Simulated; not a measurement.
**Calculated gradients around a point defect for ZnS with Na replacing Zn**

Defect: Na replacing Zn, cell charge -1, 32 atoms; a supercell of ZnS (wurtzite type, P6_3mc) built from a COD entry, with the ions relaxed around the defect (PBE).

Space group P3m1 (No. 156); a = 7.6220, c = 12.4680 Å, γ = 120.00°.

```
site  Wyckoff  site symmetry       x       y       z
  Na       1a            3m.  0.0000  0.0000  0.0164
 Zn2       1a            3m.  0.0000  0.0000  0.5012
 Zn3       3d            .m.  0.0079  0.5040  0.9969
 Zn4       3d            .m.  0.9971  0.4985  0.5033
 Zn9       3d            .m.  0.1689  0.8311  0.2552
Zn10       3d            .m.  0.1678  0.8322  0.7514
Zn15       1c            3m.  0.6667  0.3333  0.2473
Zn16       1c            3m.  0.6667  0.3333  0.7566
 S17       1a            3m.  0.0000  0.0000  0.2165
 S18       1a            3m.  0.0000  0.0000  0.6880
 S19       3d            .m.  0.0019  0.5010  0.1874
 S20       3d            .m.  0.9963  0.4982  0.6883
 S25       3d            .m.  0.1686  0.8314  0.4429
 S26       3d            .m.  0.1724  0.8276  0.9333
 S31       1c            3m.  0.6667  0.3333  0.4358
 S32       1c            3m.  0.6667  0.3333  0.9425
```

One atom of each set is listed.

The numbers come from a DFT calculation (r2SCAN, plane waves and PAW, scalar-relativistic, 500 eV cutoff, Γ-centred 3×3×2 k-points, Fermi–Dirac smearing 0.01 eV, cell charge -1).

Conventions: |V_zz| ≥ |V_yy| ≥ |V_xx|, η = (V_xx − V_yy)/V_zz, C_Q = eQV_zz/h.

Moments used: Q(23Na) = 104.0 mb; Q(33S) = -69.40 mb; Q(67Zn) = 122.0 mb.

The last gradient column comes from a run on the pure host: its own cell of 4 atoms at the same lattice, r2SCAN, 10×10×6 k-points, ions relaxed with PBE. Small differences can come from the two k-meshes.

Q: What gradients do the nuclei at and around the defect feel?

A: The run is not spin-polarised.

```
site  atoms alike  distance (Å)  V_zz (10²¹ V/m²)     η  C_Q (MHz)  V_zz (η) in the pure host
  Na            1          0.00             -0.55  0.00      -1.39            Zn 0.033 (0.00)
 S17            1          2.49            -10.19  0.00       17.1                0.19 (0.00)
 S26            3          2.50             -9.53  0.14       16.0                0.19 (0.00)
 Zn9            3          3.72             -1.77  0.09      -5.21               0.033 (0.00)
 Zn3            3          3.82              3.46  0.36       10.2               0.033 (0.00)
Zn10            3          3.98             -2.38  0.07      -7.02               0.033 (0.00)
 S31            1          6.83              0.17  0.00     -0.278                0.19 (0.00)
 Zn4            3          7.17             -0.72  0.19      -2.12               0.033 (0.00)
```

The nearest sites are listed, then the nearest (where missing) and the farthest of each element: 8 of 16 sites, with |V_zz| up to 1.46 on the others.

Against the pure host, among the host's own atoms, the gradient tensor moves most on S17 at 2.49 Å, by 10.39 along its most changed direction (V_zz from 0.19 to -10.19); on Zn4, the farthest listed (7.17 Å), it moves by 0.75. On S26 the largest value lies along another axis than in the host, so the two V_zz can't be compared directly. On S17 the defect's part outweighs the host's, and V_zz turns sign along the same axis.

The impurity has 4 S at 2.49–2.50 Å.

The defect repeats with the cell of 32 atoms, so it feels its images. Zn3, S31 and Zn4 lie about as near to a second image as to the first, so V_zz and η there (zeros too) aren't those beside a lone defect. The relaxation keeps the site symmetry 3m of the start, so the impurity can move only along its axis; a start off the site could end lower. A uniform background compensates the cell's charge. With these PAW files V_zz is typically within 2 to 3 % of all-electron values, but misses above 10 % occur on Zn.

Time and hardware: of two timed runs behind this (inputs of 4 to 32 atoms), the shorter needed 57 s of wall time and the longer 4.6 min, on one thread of Arm Neoverse N1 or Arm Neoverse V1. Launch command: `dft run input.yaml --threads 1 --pin off --max-ram 3072MiB --backend cpu --events-out ev --progress --plain --runs-dir out`. The machines were shared, so the times are rough. The program was a development build.
